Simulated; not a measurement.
# GeSi: the cell at several levels of theory, part 3 of 3

The system is GeSi (zincblende), a generated structure that needn't be the ground state.

Plane waves. Earlier steps stand in the parts before.

### Step 5. Relaxation with LDA

Start: the result of step 2.

Contents of input.yaml:

```yaml
crystal:
  lattice:
    - [0.0, 2.7994924616, 2.7994924616]
    - [2.7994924616, 0.0, 2.7994924616]
    - [2.7994924616, 2.7994924616, 0.0]
  atoms:
    - { symbol: Ge, position: [0.0, 0.0, 0.0] }
    - { symbol: Si, position: [0.25, 0.25, 0.25] }
kpoints:
  mp_grid: { grid: [8, 8, 8] }
hamiltonian:
  xc: lda
scf:
  occupations: { method: fermi_dirac, width: 0.02 }
relax:
  f_tol: 0.005
  cell: {}
```

Standard output:

```text
Warning: RAYON_NUM_THREADS=2 ignored (pool sized by the plan → 2); use --threads N
Engine: dft, aarch64-unknown-linux-gnu
Pseudopotentials: kind: paw
Pseudopotential: Ge, paw, valence charge 14, recommended cutoff 420 eV (normal), Ge.paw
Pseudopotential: Si, paw, valence charge 4, recommended cutoff 420 eV (normal), Si.paw
Functional definition: SPW92
  exchange = slater_x
  correlation = pw_c
Crystal: 2 atoms, lattice volume = 43.880 Å³
Basis set: ecut = 420 eV, 869 PW (Γ)
Bands: 13, of which v1, the nominal top of the filled ones, is band 9 counted from 1 (8 counted from 0)
Symmetry: 24 space group operations
Space group: F-43m (ITA 216), of the structure as read, at distance tolerance 3.5e-5 Å
k-points: 29 of 512 (time reversal used)
Non-local potential: Ge, projectors of the file, l = 0: 2, l = 1: 2, l = 2: 3, l = 3: 1
Non-local potential: Si, projectors of the file, l = 0: 2, l = 1: 2, l = 2: 2
PAW form: soft (Blöchl's): semilocal exchange-correlation on the pseudo side does not see the compensation charge
PAW frozen core: Ge, regenerated for the run's functional, and the local potential with it (the file was generated under x = pbe(κ = 0.804, μ = 0.2195149727645171), c = pbe(β = 0.06672455060314922))
PAW frozen core: Si, regenerated for the run's functional, and the local potential with it (the file was generated under x = pbe(κ = 0.804, μ = 0.2195149727645171), c = pbe(β = 0.06672455060314922))
PAW one-centre angular grid: Ge, 590 points (default); XC on 64 Gauss nodes
PAW one-centre angular grid: Si, 110 points (default); XC on 64 Gauss nodes
Initial density: superposition of atomic densities (neutral atoms: chi_scale 0, normalization atom), corrected by the library's trained network
Initial wavefunctions: pseudopotential atomic-orbital guess
Functional: x = slater, c = lda
SCF iter   1: F=—  HF=-4824.308861 eV  |F-HF|=—  |Δ(HF+E_count)|=         —  Δρ=4.95e-3  dr2=6.70e-3  ethr=1.77e-3  ⟨swp⟩=6.0  Hψ=2455  notcnv=0
preconditioner: auto → none  [insulator: Δε(μ)=0.553 eV  Ē_g=9.475 eV  σ=0.020 eV  W_gap=1.00  n_scr=14 (ndim 8)  ℏωp=15.9 eV  f_vac=0.008  D(μ)=0.00/eV (n_scr^D=0)  ε∞_Penn≈3.8]
SCF iter   2: F=—  HF=-4824.306972 eV  |F-HF|=—  |Δ(HF+E_count)|=   1.89e-3  Δρ=2.41e-3  dr2=1.10e-3  ethr=3.72e-5  ⟨swp⟩=2.1  Hψ=744  notcnv=0
SCF iter   3: F=—  HF=-4824.306881 eV  |F-HF|=—  |Δ(HF+E_count)|=   9.13e-5  Δρ=6.37e-4  dr2=2.25e-4  ethr=6.12e-6  ⟨swp⟩=2.0  Hψ=749  notcnv=0
SCF iter   4: F=—  HF=-4824.306733 eV  |F-HF|=—  |Δ(HF+E_count)|=   1.48e-4  Δρ=1.29e-4  dr2=5.21e-6  ethr=1.25e-6  ⟨swp⟩=2.0  Hψ=636  notcnv=0
SCF iter   5: F=—  HF=-4824.306731 eV  |F-HF|=—  |Δ(HF+E_count)|=   1.13e-6  Δρ=4.87e-5  dr2=4.45e-7  ethr=2.90e-8  ⟨swp⟩=2.8  Hψ=625  notcnv=0
SCF iter   6: F=-4824.306731 eV  HF=-4824.306731 eV  |F-HF|=5.76e-9  |Δ(HF+E_count)|=   5.51e-7  Δρ=7.84e-6  dr2=1.28e-8  ethr=5.56e-10  ⟨swp⟩=4.0  Hψ=1276  notcnv=0
SCF 1 converged in 6 iterations: F = -4824.306731 eV  dr2 = 1.28e-8
relax step   1: F+E_penalty+E_count = -4824.30673094 eV  Δ(F+E_penalty+E_count) = +0.000e0 eV  max|allowed force component| = 3.331e-16 eV/Å  Δτ_max = 0.0000 Å  P = -4.131 GPa  Ω = 43.880 Å³  (6 SCF iters, dr2 threshold 1.00e-7 eV, accepted)
Crystal: 2 atoms, lattice volume = 41.972 Å³
Initial density: handed on by an earlier stage of this run
Initial wavefunctions: those handed on with the density
iter 1 solved again at ethr=1.80e-5 eV; its pass at ethr=3.10e-3 eV (dr2=3.23e-3 eV) is discarded
SCF iter   1: F=—  HF=-4824.338884 eV  |F-HF|=—  |Δ(HF+E_count)|=         —  Δρ=2.40e-3  dr2=3.27e-3  ethr=1.80e-5  ⟨swp⟩=1.2  Hψ=2733  notcnv=0
preconditioner: auto → none  [insulator: Δε(μ)=0.517 eV  Ē_g=9.725 eV  σ=0.020 eV  W_gap=1.00  n_scr=14 (ndim 8)  ℏωp=16.2 eV  f_vac=0.000  D(μ)=0.00/eV (n_scr^D=0)  ε∞_Penn≈3.8]
SCF iter   2: F=—  HF=-4824.337871 eV  |F-HF|=—  |Δ(HF+E_count)|=   1.01e-3  Δρ=9.53e-4  dr2=4.26e-4  ethr=1.80e-5  ⟨swp⟩=2.3  Hψ=485  notcnv=0
SCF iter   3: F=—  HF=-4824.337767 eV  |F-HF|=—  |Δ(HF+E_count)|=   1.03e-4  Δρ=1.56e-4  dr2=4.07e-6  ethr=2.37e-6  ⟨swp⟩=2.4  Hψ=484  notcnv=0
SCF iter   4: F=—  HF=-4824.337767 eV  |F-HF|=—  |Δ(HF+E_count)|=   4.27e-7  Δρ=3.43e-5  dr2=3.33e-7  ethr=1.11e-9  ⟨swp⟩=4.5  Hψ=1297  notcnv=0
SCF iter   5: F=-4824.337767 eV  HF=-4824.337767 eV  |F-HF|=6.49e-8  |Δ(HF+E_count)|=   5.46e-8  Δρ=1.16e-5  dr2=6.36e-8  ethr=1.11e-9  ⟨swp⟩=4.0  Hψ=1276  notcnv=0
SCF 2 converged in 5 iterations: F = -4824.337767 eV  dr2 = 6.36e-8
relax step   2: F+E_penalty+E_count = -4824.33776651 eV  Δ(F+E_penalty+E_count) = -3.104e-2 eV  max|allowed force component| = 6.014e-17 eV/Å  Δτ_max = 0.0000 Å  P = -0.876 GPa  Ω = 41.972 Å³  energy of the carried Pulay correction = +3.963e-4 eV  (5 SCF iters, dr2 threshold 2.00e-7 eV, accepted)
Crystal: 2 atoms, lattice volume = 41.486 Å³
iter 1 solved again at ethr=1.30e-6 eV; its pass at ethr=3.10e-3 eV (dr2=2.33e-4 eV) is discarded
SCF iter   1: F=—  HF=-4824.339155 eV  |F-HF|=—  |Δ(HF+E_count)|=         —  Δρ=6.45e-4  dr2=2.37e-4  ethr=1.30e-6  ⟨swp⟩=2.0  Hψ=2667  notcnv=0
preconditioner: auto → none  [insulator: Δε(μ)=0.482 eV  Ē_g=9.782 eV  σ=0.020 eV  W_gap=1.00  n_scr=14 (ndim 8)  ℏωp=16.3 eV  f_vac=0.000  D(μ)=0.00/eV (n_scr^D=0)  ε∞_Penn≈3.8]
SCF iter   2: F=—  HF=-4824.339083 eV  |F-HF|=—  |Δ(HF+E_count)|=   7.21e-5  Δρ=2.54e-4  dr2=3.02e-5  ethr=1.30e-6  ⟨swp⟩=1.8  Hψ=457  notcnv=0
SCF iter   3: F=—  HF=-4824.339074 eV  |F-HF|=—  |Δ(HF+E_count)|=   9.03e-6  Δρ=4.50e-5  dr2=3.26e-7  ethr=1.68e-7  ⟨swp⟩=2.5  Hψ=492  notcnv=0
SCF iter   4: F=-4824.339074 eV  HF=-4824.339074 eV  |F-HF|=5.15e-8  |Δ(HF+E_count)|=   4.29e-8  Δρ=1.13e-5  dr2=4.10e-8  ethr=1.11e-9  ⟨swp⟩=4.0  Hψ=1264  notcnv=0
SCF 3 converged in 4 iterations: F = -4824.339074 eV  dr2 = 4.10e-8
relax step   3: F+E_penalty+E_count = -4824.33907352 eV  Δ(F+E_penalty+E_count) = -1.307e-3 eV  max|allowed force component| = 6.939e-17 eV/Å  Δτ_max = 0.0000 Å  P = +0.093 GPa  Ω = 41.486 Å³  energy of the carried Pulay correction = +5.000e-4 eV  (4 SCF iters, dr2 threshold 2.00e-7 eV, accepted)
Crystal: 2 atoms, lattice volume = 41.532 Å³
iter 1 solved again at ethr=1.19e-8 eV; its pass at ethr=3.10e-3 eV (dr2=2.13e-6 eV) is discarded
SCF iter   1: F=—  HF=-4824.339078 eV  |F-HF|=—  |Δ(HF+E_count)|=         —  Δρ=5.97e-5  dr2=2.15e-6  ethr=1.19e-8  ⟨swp⟩=2.0  Hψ=2606  notcnv=0
preconditioner: auto → none  [insulator: Δε(μ)=0.476 eV  Ē_g=9.772 eV  σ=0.020 eV  W_gap=1.00  n_scr=14 (ndim 8)  ℏωp=16.3 eV  f_vac=0.000  D(μ)=0.00/eV (n_scr^D=0)  ε∞_Penn≈3.8]
SCF iter   2: F=—  HF=-4824.339077 eV  |F-HF|=—  |Δ(HF+E_count)|=   7.55e-7  Δρ=2.24e-5  dr2=2.40e-7  ethr=1.19e-8  ⟨swp⟩=2.2  Hψ=490  notcnv=0
SCF iter   3: F=-4824.339077 eV  HF=-4824.339077 eV  |F-HF|=1.41e-8  |Δ(HF+E_count)|=   7.69e-8  Δρ=5.04e-6  dr2=7.49e-9  ethr=1.20e-10  ⟨swp⟩=3.0  Hψ=1521  notcnv=0
SCF 4 converged in 3 iterations: F = -4824.339077 eV  dr2 = 7.49e-9
relax step   4: F+E_penalty+E_count = -4824.33907669 eV  Δ(F+E_penalty+E_count) = -3.169e-6 eV  max|allowed force component| = 8.789e-17 eV/Å  Δτ_max = 0.0000 Å  P = -0.002 GPa  Ω = 41.532 Å³  energy of the carried Pulay correction = +4.901e-4 eV  (3 SCF iters, dr2 threshold 2.16e-8 eV, accepted)
Initial wavefunctions: pseudopotential atomic-orbital guess (no wavefunctions were taken with the density)
iter 1 solved again at ethr=3.06e-7 eV; its pass at ethr=3.10e-3 eV (dr2=5.51e-5 eV) is discarded
SCF iter   1: F=—  HF=-4824.338653 eV  |F-HF|=—  |Δ(HF+E_count)|=         —  Δρ=3.77e-5  dr2=9.71e-8  ethr=3.06e-7  ⟨swp⟩=2.3  Hψ=3332  notcnv=0
preconditioner: auto → none  [insulator: Δε(μ)=0.476 eV  Ē_g=9.773 eV  σ=0.020 eV  W_gap=1.00  n_scr=14 (ndim 8)  ℏωp=16.3 eV  f_vac=0.000  D(μ)=0.00/eV (n_scr^D=0)  ε∞_Penn≈3.8]
SCF iter   2: F=—  HF=-4824.338651 eV  |F-HF|=—  |Δ(HF+E_count)|=   1.82e-6  Δρ=2.49e-5  dr2=8.23e-8  ethr=5.39e-10  ⟨swp⟩=2.0  Hψ=637  notcnv=0
SCF iter   3: F=—  HF=-4824.338651 eV  |F-HF|=—  |Δ(HF+E_count)|=   4.39e-8  Δρ=5.77e-6  dr2=1.01e-8  ethr=4.57e-10  ⟨swp⟩=2.6  Hψ=609  notcnv=0
SCF iter   4: F=—  HF=-4824.338651 eV  |F-HF|=—  |Δ(HF+E_count)|=   4.66e-9  Δρ=1.24e-6  dr2=2.27e-10  ethr=5.63e-11  ⟨swp⟩=2.0  Hψ=636  notcnv=0
SCF iter   5: F=-4824.338651 eV  HF=-4824.338651 eV  |F-HF|=9.09e-13  |Δ(HF+E_count)|=  4.27e-11  Δρ=1.69e-7  dr2=5.04e-12  ethr=1.00e-12  ⟨swp⟩=3.6  Hψ=1606  notcnv=0
SCF 5 converged in 5 iterations: F = -4824.338651 eV  dr2 = 5.04e-12
relax step   5: F+E_penalty+E_count = -4824.33865079 eV  Δ(F+E_penalty+E_count) = +4.259e-4 eV  max|allowed force component| = 6.939e-17 eV/Å  Δτ_max = 0.0000 Å  P = -0.006 GPa  Ω = 41.532 Å³  stress off target by 6.41e-3 GPa  SCF on the basis re-selected at this cell (its energy is not comparable with the rows above)  (5 SCF iters)
basis re-selected at this cell: Δ(F+E_penalty+E_count) = +4.259e-4 eV, ΔP = -0.005 GPa vs the last step (what re-selecting the basis moved, of the pressure what is left beyond the Pulay correction that the steps carried, after the strain that the cell walked since its last selection, with what the two solves' SCF thresholds leave and, on support functions, any second-order correction that the steps lacked; it is no measure of the basis error at this ecutwfc). This SCF's stress stands 6.41e-3 GPa from its target on what of the cell is left free (relax.cell.stress_tol is 5.00e-2 GPa) and its largest allowed force component is 6.94e-17 eV/Å (relax.f_tol is 5.00e-3 eV/Å): within both
SCF converged after 5 iterations
Free energy (F): -4824.338651 eV
Harris-Foulkes:  -4824.338651 eV  (|F-HF|=9.09e-13)
Internal energy: -4824.338651 eV  (E = F + TS)
E sigma→0 (E₀):  -4824.338651 eV
Entropy (-TS):   -0.000000 eV (-0.000 meV/atom)
Fermi energy:    7.773383 eV
--- Per-component energies (eV) ---
  E_band       = -152.473338
  E_kinetic    = 153.168288
  E_local      = -2638.308171  (includes V_loc(G=0)·N_el)
  E_nonlocal   = 449.307481
  E_hartree    = 1158.652949
  E_xc         = -130.454497
  E_vxc        = -112.850402  (∫ρ·V_xc dr)
  E_paw        = -2428.044046  (= ΣΔE_a)
  E_vpaw       = -321.096736  (= ΣTr[D̂ρ^β])
  E_aug_tail   = 0.000331  (compensation charges beyond the density's cutoff)
  E_ewald      = -1390.653644
  E_core_change = 1.992657  (= ΣΔE_core)
  E_smearing   = -0.000000  (= −TS)
  E_closure    = -0.000000  (closes the sum)
  Σ components = -4824.338651   (vs F -4824.338651, Δ=0.00e0)
--- Forces (eV/Å), atoms counted from 1 ---
  atom   1  Ge     0.00000000    -0.00000000    -0.00000000
  atom   2  Si    -0.00000000    -0.00000000     0.00000000
  max |Σ_I F_I| component: 7.40e-17 eV/Å
--- Stress (GPa, compression-positive) ---
       -0.006414       0.000000       0.000000
        0.000000      -0.006414       0.000000
        0.000000       0.000000      -0.006414
  P = ⅓ Tr σ = -0.0064 GPa (-0.064 kbar)
--- Relaxed structure (4 steps of the walk, 4 accepted, 1 SCFs on fresh bases) ---
  F+E_penalty+E_count = -4824.33865079 eV   max|allowed force component| = 6.939e-17 eV/Å   (the final SCF, on the basis selected at the relaxed cell)
  cell:  # Å, volume = 41.5323 Å³
    - [2.1241332162133487e-33, 2.7486450178893054, 2.7486450178893054]
    - [2.7486450178893054, 8.531563547579553e-33, 2.7486450178893054]
    - [2.7486450178893054, 2.7486450178893054, 9.082500648636389e-33]
  atoms:
    - { symbol: Ge, position: [-1.614459095032706e-33, 1.5128779701496626e-33, 1.594393687648401e-33] }
    - { symbol: Si, position: [0.24999999999999997, 0.24999999999999997, 0.24999999999999997] }
```

It took 3.9 s on 2 threads of an Arm CPU, shared host; peak memory 0.3 GiB.

The path of the relaxation:

| step | energy change (meV/atom) | largest force (eV/Å) | pressure (GPa) | volume (Å³/atom) |
| --- | --- | --- | --- | --- |
| 1 | 0.0 | 0.0000 | -4.13 | 21.940 |
| 2 | -15.5 | 0.0000 | -0.88 | 20.986 |
| 3 | -16.2 | 0.0000 | 0.09 | 20.743 |
| 4 | -16.2 | 0.0000 | 0.00 | 20.766 |
| 5 | -16.0 | 0.0000 | -0.01 | 20.766 |

Step 5 solves the same cell on a plane-wave basis chosen anew, so the energy can jump there without a move.

The table lists every geometry solved, with passes on a fresh basis, whose energies don't compare exactly with the rows above.

|  | before | after | change |
| --- | --- | --- | --- |
| a (Å) | 5.599 | 5.497 | -1.82 % |
| volume (Å³/atom) | 21.940 | 20.766 | -5.35 % |
| shortest distance (Å) | 2.424 | 2.380 | -1.82 % |
| space group | F-43m | F-43m | same |

### Step 6. HSE06: cell and atoms

It starts from the cell of step 3.

Contents of input.yaml:

```yaml
crystal:
  lattice:
    - [0.0, 2.7723312754, 2.7723312754]
    - [2.7723312754, 0.0, 2.7723312754]
    - [2.7723312754, 2.7723312754, 0.0]
  atoms:
    - { symbol: Ge, position: [0.0, 0.0, 0.0] }
    - { symbol: Si, position: [0.25, 0.25, 0.25] }
kpoints:
  mp_grid: { grid: [6, 6, 6] }
hamiltonian:
  xc: hse06
scf:
  occupations: { method: fermi_dirac, width: 0.02 }
relax:
  f_tol: 0.005
  cell: {}
```

Standard output, cut to the lines that bear on the results:

```text
Warning: RAYON_NUM_THREADS=2 ignored (pool sized by the plan → 2); use --threads N
[...]
[... 3 set-up lines as earlier in the session ...]
Functional definition: HSE06
[...]
Crystal: 2 atoms, lattice volume = 42.615 Å³
[...]
  F+E_penalty+E_count = -4932.08817460 eV   max|allowed force component| = 3.238e-17 eV/Å   (the final SCF, on the basis selected at the relaxed cell)
  cell:  # Å, volume = 42.7439 Å³
    - [1.2993198683883754e-33, 2.7751171323816486, 2.7751171323816486]
    - [2.7751171323816486, 5.477524935362758e-33, 2.7751171323816486]
    - [2.7751171323816486, 2.7751171323816486, 6.012538998816795e-33]
  atoms:
    - { symbol: Ge, position: [-5.181281050121119e-34, 7.439045976989539e-34, 7.3811545686082975e-34] }
    - { symbol: Si, position: [0.25, 0.25, 0.25] }
```

Run time: 55 s. Hardware: 2 threads of an Arm CPU, shared host; peak memory 1.2 GiB.

The steps:

| step | energy change (meV/atom) | largest force (eV/Å) | pressure (GPa) | volume (Å³/atom) |
| --- | --- | --- | --- | --- |
| 1 | 0.0 | 0.0000 | 0.31 | 21.308 |
| 2 | -0.1 | 0.0000 | 0.05 | 21.372 |
| 3 | -0.1 | 0.0000 | 0.05 | 21.372 |

The table lists every geometry solved, with passes on a fresh basis, whose energies don't compare exactly with the rows above.

|  | before | after | change |
| --- | --- | --- | --- |
| a (Å) | 5.545 | 5.550 | +0.10 % |
| volume (Å³/atom) | 21.308 | 21.372 | +0.30 % |
| shortest distance (Å) | 2.401 | 2.403 | +0.10 % |
| space group | F-43m | F-43m | same |

### Step 7. All levels compared

What follows sums up all 3 parts.

```
 level  a (Å)  volume (Å³/atom)  space group  SCF geometries
   PBE  5.599            21.940        F-43m               8
r2SCAN  5.545            21.308        F-43m               4
PBEsol  5.539            21.245        F-43m               4
   LDA  5.497            20.766        F-43m               5
 HSE06  5.550            21.372        F-43m               3
```

From the start to the first minimum the volume moved by +17.1 %. The volume runs from LDA (least) to PBE (most), a spread of 5.7 %, or 1.8 % in length if all axes shared it alike. The meshes differ: PBE 8×8×8, r2SCAN 8×8×8, PBEsol 8×8×8, LDA 8×8×8, HSE06 6×6×6.
